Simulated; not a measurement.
# Na4IN: from a guess to a relaxed structure

Level of theory: DFT PBE, scalar-relativistic, plane waves, PAW. Cutoff 420 eV, Gaussian smearing, Γ-centred meshes. Cell and atoms relax first on a coarse mesh, the cell is then made exact in the group found at 0.06 to 0.08 Å, and last on a converged mesh; the steps can't lower the symmetry of their start. No spin polarisation.

Recipe of this trial structure of Na4IN: species swapped into a database cell of SrCaI4 (P2/m, No. 10), with N on the Sr sites, I on the Ca sites and Na on the I sites. Lengths were set from tabulated atomic sizes, so they are only a guess.

```cif
data_structure
_symmetry_space_group_name_H-M 'P2/m'
_symmetry_Int_Tables_number 10
_cell_length_a 6.0801
_cell_length_b 3.8933
_cell_length_c 6.7721
_cell_angle_alpha 90.000
_cell_angle_beta 90.226
_cell_angle_gamma 90.000
_cell_volume 160.31
loop_
_atom_site_label
_atom_site_type_symbol
_atom_site_symmetry_multiplicity
_atom_site_Wyckoff_symbol
_atom_site_fract_x
_atom_site_fract_y
_atom_site_fract_z
_atom_site_occupancy
Na1 Na 2 m 0.23906 0.00000 0.34453 1
Na2 Na 2 n 0.24909 0.50000 0.82156 1
I1 I 1 f 0.00000 0.50000 0.50000 1
N1 N 1 a 0.00000 0.00000 0.00000 1
```

Energies over the elements count from the elements' standard structures at the same level (N₂ as a molecule), with no fitted energy shifts.

Question: What does it relax into?

Answer: The symmetry goes from P2/m (No. 10) to P4/mmm (No. 123). The volume per atom shrinks by 9.6 %, from 26.7 to 24.1 Å³. The shortest distance goes from 2.65 Å (Na–I) to 2.57 Å (Na–N). The end is written in a standard setting, so origin, axes and order of atoms can differ from the start's. Conventional cell: a = 4.378 Å, c = 7.559 Å. Na is surrounded by 2 N at 2.57 Å, 1 Na at 2.68 Å, 4 Na at 3.10 Å and 2 I at 3.28 Å; I is surrounded by 8 Na at 3.28 Å; N has 8 Na at 2.57 Å.

```xyz
6
Lattice="4.3781 0.0000 0.0000 0.0000 4.3781 0.0000 0.0000 0.0000 7.5588" Properties=species:S:1:pos:R:3 pbc="T T T"
Na    2.1890    0.0000    6.2183
Na    0.0000    2.1890    1.3405
Na    0.0000    2.1890    6.2183
Na    2.1890    0.0000    1.3405
I     2.1890    2.1890    3.7794
N     0.0000    0.0000    0.0000
```

Question: Give its energy and gap.

Answer:

* Formation energy: −0.22 eV/atom
* Gap on the 8×8×4 mesh of the 6-atom cell: 0 eV (the bands overlap slightly)

The last run used Gaussian smearing of 0.10 eV. The end has P2/m (No. 10) at a tolerance of 0.01 Å; the cell shown is made exact in the group found at 0.05 Å. Spin–orbit coupling, which can matter for I, is left out. The zero gap may come from the functional, which often closes small gaps, or the cell may be a true semimetal. The reference form of I is held partly by dispersion forces, which this level lacks. Symmetry constrained the relaxation, so the result can be a saddle point. Another cell of the same search, in R-3m, lies 27 meV/atom lower, so this cell isn't the stable form at this level.

Wall-clock times with 6 atoms in the input, where recorded: PBE single point (2 runs), 13 to 14 s each; PBE cell relaxation (4 runs), 21 s to 4 min each. They ran on one thread of AMD EPYC 9R45 (Zen 5). Launch command: `dft run input.yaml --threads 1 --pin off --max-ram 2560MiB --backend cpu --events-out ev --progress --plain --runs-dir out`. This isn't a like-for-like benchmark. The hosts were shared, so the times are rough. The program was a development build.
